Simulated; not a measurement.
**Th2N3 (La2O3 type): other levels of theory at one geometry**

An exercise on one series of results from a longer session: the logs are not shown, and one member is left open.

Method: DFT at several levels, plane waves, PAW.

1 further run of the same task is left out (it didn't finish).

**Starting point**

Symmetry: P-3m1, No. 164, trigonal system. The conventional cell has a = 3.915 Å, b = 3.915 Å, c = 6.144 Å, α = 90.00°, β = 90.00°, γ = 120.00°. Th (site symmetry 3m) is surrounded by 7 N at 2.36 to 2.73 Å. N (site symmetry -3m) has 6 Th at 2.73 Å as nearest neighbours. N (site symmetry 3m) is surrounded by 4 Th at 2.36 to 2.41 Å.

Coordinates:

```
Th N
1.0
     3.91540    0.00000    0.00000
    -1.95770    3.39084    0.00000
     0.00000    0.00000    6.14441
Th N
2 3
Direct
  0.33333 0.66667 0.24913
  0.66667 0.33333 0.75087
  0.00000 0.00000 0.00000
  0.33333 0.66667 0.64157
  0.66667 0.33333 0.35843
```

An earlier run at PBE left this cell at 16.315 Å³/atom and 0.00 GPa (8×8×6 mesh), no gap.

Levels to run: PBE+SOC; r²SCAN; PBEsol; LDA. Hardware: 4 threads of Arm Neoverse V2, shared host.

The first run:

Input file input.yaml:

```yaml
crystal:
  lattice:
    - [3.9154008848, -1.0e-10, 0.0]
    - [-1.9577004423, 3.3908366323, 0.0]
    - [0.0, 0.0, 6.1444136572]
  atoms:
    - { symbol: Th, position: [0.3333333333, 0.6666666667, 0.2491310152] }
    - { symbol: Th, position: [0.6666666667, 0.3333333333, 0.7508689848] }
    - { symbol: "N", position: [0.0, 0.0, 0.0] }
    - { symbol: "N", position: [0.3333333333, 0.6666666667, 0.6415662668] }
    - { symbol: "N", position: [0.6666666667, 0.3333333333, 0.3584337332] }
basis:
  ecutwfc: 420
  ecutrho_ratio: 4
kpoints:
  mp_grid: { grid: [8, 8, 6] }
hamiltonian:
  xc: pbe
scf:
  occupations: { method: gaussian, width: 0.05 }
output:
  forces: true
  stress: true
  eigenvalues: true
  populations: true
  hubbard: { sites: [{ species: Th, l: f }] }
  dos: { projected: true, de: 0.02 }
  write_density: true
  write_potential: true
  elf: true
  volumetric_format: npy
magnetization:
  noncollinear: true
  spin_orbit: true
```

On the command line:

```bash
> dft run input.yaml --threads 4 --pin off --max-ram 8192MiB --backend cpu --events-out ev --progress --plain --runs-dir out
```

Steps of the session up to this table: PBE+SOC; r²SCAN; PBEsol; LDA.

One table of the session follows, with a row left open; its other results are not shown here.

| level | pressure (GPa) |
| --- | --- |
| PBE | 0.0 |
| LDA | -8.1 |
| PBEsol | -5.2 |
| PBE+SOC | -1.3 |
| r²SCAN | ? |

Q: Estimate the row for r²SCAN from the others.

**Answer.** pressure (GPa): -0.6. In the column «pressure (GPa)» it lies between PBE+SOC (-1.3) and PBE (0.0).

The pressure runs from -8.1 GPa (LDA) to 0.0 GPa (PBE); a negative pressure means that level wants a smaller cell, a positive one a larger cell. Total energies of different levels have different zeros and can't be compared.

Wall-clock times with 5 atoms in the input: PBEsol single point, 2.2 s; LDA single point, 2.2 s; r2SCAN single point, 5.3 s; PBE single point, 15 s; PBE single point with spin-orbit coupling, 20 s. They ran on 4 threads of Arm Neoverse V2. Each time covers all that its run computed. The machines were shared, so the times are rough. The program was a development build.
